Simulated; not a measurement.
input.yaml

```yaml
crystal:
  lattice:
    - [0.0, 2.4111428816, 2.4111428816]
    - [2.4111428816, 0.0, 2.4111428816]
    - [2.4111428816, 2.4111428816, 0.0]
  atoms:
    - { symbol: Sn, position: [0.0, 0.0, 0.0] }
hamiltonian:
  xc: pbe
  pseudopotentials:
    kind: paw
    paw:
      Sn: "pseudopotentials/Sn.paw"
basis:
  ecutwfc: 420
  fft_grid_basis: typed
kpoints:
  mp_grid: { grid: [18, 18, 18], shift: [0, 0, 0] }
magnetization:
  spin_polarized: false
scf:
  occupations: { method: fermi_dirac, width: 0.1 }
```

and its output:

```
Engine: dft, x86_64-unknown-linux-gnu
Pseudopotentials: kind: paw
Pseudopotential: Sn, paw, valence charge 14, recommended cutoff 420 eV (normal) 
Functional definition: PBE
  parameter kappa = 0.804
  parameter beta = 0.06672455060314922
  exchange = pbe_x(kappa = kappa, mu = beta*pi^2/3)
  correlation = pbe_c(beta = beta)
Crystal: 1 atoms, lattice volume = 28.035 Å³
Basis set: ecut = 420 eV, 537 PW (Γ)
Bands: 11, of which v1, the nominal top of the filled ones, is band 7 counted from 1 (6 counted from 0)
Symmetry: 48 space group operations
Space group: Fm-3m (ITA 225), of the structure as read, at distance tolerance 3.0e-5 Å
k-points: 195 of 5832
Non-local potential: Sn, projectors of the file, l = 0: 2, l = 1: 2, l = 2: 2, l = 3: 2
PAW form: soft (Blöchl's): semilocal exchange-correlation on the pseudo side does not see the compensation charge
PAW one-centre angular grid: Sn, 590 points (default); XC on 64 Gauss nodes
Initial density: superposition of atomic densities (neutral atoms: chi_scale 0, normalization atom), corrected by the library's trained network
Initial wavefunctions: pseudopotential atomic-orbital guess
Functional: x = pbe(κ = 0.804, μ = 0.2195149727645171), c = pbe(β = 0.06672455060314922)
SCF iter   1: F=—  HF=-6024.159851 eV  |F-HF|=—  |Δ(HF+E_count)|=         —  Δρ=7.20e-4  dr2=1.57e-4  ethr=1.77e-3  ⟨swp⟩=5.0  Hψ=12533  notcnv=0
SCF iter   2: F=—  HF=-6024.159333 eV  |F-HF|=—  |Δ(HF+E_count)|=   5.18e-4  Δρ=4.75e-4  dr2=5.89e-5  ethr=1.12e-6  ⟨swp⟩=2.2  Hψ=4916  notcnv=0
SCF iter   3: F=—  HF=-6024.159352 eV  |F-HF|=—  |Δ(HF+E_count)|=   1.85e-5  Δρ=1.59e-4  dr2=9.40e-6  ethr=4.20e-7  ⟨swp⟩=2.0  Hψ=3314  notcnv=0
SCF iter   4: F=—  HF=-6024.159352 eV  |F-HF|=—  |Δ(HF+E_count)|=   5.58e-8  Δρ=3.58e-5  dr2=5.54e-7  ethr=6.72e-8  ⟨swp⟩=2.0  Hψ=3220  notcnv=0
iter 5 did not close the SCF: its close was put off for the readings that it lacked (scf_convergence_deferred on its scf_iter line)
SCF iter   5: F=-6024.159352 eV  HF=-6024.159352 eV  |F-HF|=3.78e-9  |Δ(HF+E_count)|=   2.20e-7  Δρ=4.78e-6  dr2=5.12e-9  ethr=3.95e-9  ⟨swp⟩=2.1  Hψ=3280  notcnv=0
SCF iter   6: F=-6024.159352 eV  HF=-6024.159352 eV  |F-HF|=2.73e-10  |Δ(HF+E_count)|=   4.56e-9  Δρ=7.43e-7  dr2=2.46e-10  ethr=3.66e-11  ⟨swp⟩=1.0  Hψ=5588  notcnv=0
SCF 1 converged in 6 iterations: F = -6024.159352 eV  dr2 = 2.46e-10
SCF converged after 6 iterations
Free energy (F): -6024.159352 eV
Harris-Foulkes:  -6024.159352 eV  (|F-HF|=2.73e-10)
Internal energy: -6024.140249 eV  (E = F + TS)
E sigma→0 (E₀):  -6024.149801 eV
Entropy (-TS):   -0.019102 eV (-19.102 meV/atom)
Fermi energy:    10.467160 eV
--- Per-component energies (eV) ---
  E_band       = -86.608176
  E_kinetic    = 185.588820
  E_local      = -844.982435  (includes V_loc(G=0)·N_el)
  E_nonlocal   = -32.784015
  E_hartree    = 527.015303
  E_xc         = -382.841032
  E_vxc        = -96.200673  (∫ρ·V_xc dr)
  E_paw        = -4134.449901  (= ΣΔE_a)
  E_vpaw       = -352.259826  (= ΣTr[D̂ρ^β])
  E_aug_tail   = -0.000000  (compensation charges beyond the density's cutoff)
  E_ewald      = -1341.686989
  E_smearing   = -0.019102  (= −TS)
  E_closure    = -0.000000  (closes the sum)
  Σ components = -6024.159352   (vs F -6024.159352, Δ=0.00e0)
```

Time and hardware: the run behind this needed 4.1 s of wall time on one thread (processor not recorded). The program was a development build.
